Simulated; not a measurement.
GeSe (CsCl type), DFT, PBEsol, PAW with other files of the program's library (source dft), scalar-relativistic, on 1 thread of Arm Neoverse V1 (shared host).

Command: `dft run input.yaml --threads 1 --pin off --max-ram 2048MiB --backend cpu --events-out ev --progress --plain --runs-dir out`

```yaml
crystal:
  lattice:
    - [2.9460973971, 0.0, 0.0]
    - [0.0, 2.9460973971, 0.0]
    - [0.0, 0.0, 2.9460973971]
  atoms:
    - { symbol: Ge, position: [0.0, 0.0, 0.0] }
    - { symbol: Se, position: [0.5, 0.5, 0.5] }
kpoints:
  mp_grid: { grid: [15, 15, 15] }
scf:
  occupations: { method: fermi_dirac, width: 0.05 }
hamiltonian:
  xc: pbesol
  pseudopotentials: { kind: paw, source: dft }
output:
  forces: true
  stress: true
  eigenvalues: true
  write_density: true
  write_potential: true
  elf: true
  volumetric_format: npy
```

(1) How large is the problem that the program sets up?

(2) About how long does it take?

Answers

(1) 120 irreducible k-points, 1357 plane waves at Γ, 19 bands.

(2) 14 s of wall time for 7 SCF iterations. Times on shared machines scatter by tens of per cent.
